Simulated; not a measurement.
## Co, A15: geometry optimisation

All numbers below come from an electronic-structure code, DFT, RPBE, plane waves (420 eV) with PAW, scalar-relativistic. The PAW files were generated under PBE, with cores re-solved for the functional.

k-point mesh 6×6×6, Fermi-Dirac smearing 0.05 eV, starting moments 1.70 ×8 μB. Cell and atoms relax.

Starting structure:

```yaml
crystal:
  lattice:
    - [4.45786, 0.00000, 0.00000]
    - [0.00000, 4.45786, 0.00000]
    - [0.00000, 0.00000, 4.45786]
  atoms:
    - { symbol: Co, position: [0.00000, 0.00000, 0.00000] }
    - { symbol: Co, position: [0.50000, 0.50000, 0.50000] }
    - { symbol: Co, position: [0.25000, 0.00000, 0.50000] }
    - { symbol: Co, position: [0.75000, 0.00000, 0.50000] }
    - { symbol: Co, position: [0.50000, 0.25000, 0.00000] }
    - { symbol: Co, position: [0.50000, 0.75000, 0.00000] }
    - { symbol: Co, position: [0.00000, 0.50000, 0.25000] }
    - { symbol: Co, position: [0.00000, 0.50000, 0.75000] }
```

**Question.** The pressure at the start is 7.0 GPa. By how much does the volume change?

**Answer.** From 11.07 to 11.47 Å³ per atom, 3.6 %. The final cell has a = 4.510 Å.

**Question.** How much energy does the relaxation gain?

**Answer.** 8.3 meV per atom.

Path of the relaxation (the plane waves are chosen anew near the end, which can shift the energy a little):

```tsv
step	E − E(final) (meV/atom)	V (Å³/atom)	P (GPa)	max force (eV/Å)
0	8.35	11.074	6.99	0.000
1	1.90	11.290	2.99	0.000
2	0.47	11.457	0.13	0.000
3	0.48	11.465	0.00	0.000
4	0.00	11.465	0.06	0.000
5	0.00	11.469	0.00	0.000
6	0.00	11.469	0.00	0.000
```

**Question.** Which magnetic state does it end in?

**Answer.** ferromagnetic, net 1.74 μB per atom; moments 1.83 ×6, 1.77 ×2 μB.

Run time: the RPBE relaxation behind this (8 atoms in its input) took 49 s of wall time on 4 threads of Arm Neoverse V2, with a peak memory of 0.65 GiB. Command: `dft run input.yaml --threads 4 --pin off --max-ram 8192MiB --backend cpu --events-out ev --progress --plain --runs-dir out`. The host was shared, so the time is rough. The program was a development build.
